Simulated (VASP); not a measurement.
Crystal: ZnP.

```
Zn P
1.0
     3.41939    0.00000    0.00000
     0.00000    3.41939    0.00000
     0.00000    0.00000    3.41939
Zn P
1 1
Direct
  0.00000 0.00000 0.00000
  0.50000 0.50000 0.50000
```

The cell was built by a generator and needn't be a form met in nature.

Program: VASP 6.6.1. Alike in all runs: task band structure; no spin polarisation; cell as given; k mesh 8 × 8 × 8; cutoff (eV) 520; smearing fermi-dirac 0.05 eV.

Question: Order these runs on this cell by their pressure, lowest first.
A. level LDA; potentials or basis VASP PAW LDA potentials, release 64 (Zn, P)
B. level BLYP; potentials or basis VASP PAW PBE potentials, release 64 (Zn, P)
C. level r2SCAN; potentials or basis VASP PAW PBE potentials, release 64 (Zn, P)
D. level PBE; potentials or basis VASP PAW PBE potentials, release 64 (Zn, P)
E. level RPBE; potentials or basis VASP PAW PBE potentials, release 64 (Zn, P)

Answer: A (-16.2 GPa), C (-13.4 GPa), D (-11.8 GPa), E (-10.1 GPa), B (-6.5 GPa).

Caveats: the PAW data sets were made with another functional, which shifts forces and pressure a little (some runs).

Wall times with 2 atoms in the input: LDA band structure, 24 s; PBE band structure, 25 s; RPBE band structure, 26 s; BLYP band structure, 32 s; r2SCAN band structure, 1.7 min. They ran on one MPI rank of Intel Xeon Platinum 8488C (Sapphire Rapids). The times give a sense of scale, and aren't a controlled comparison. The hosts were shared, so the times are rough.
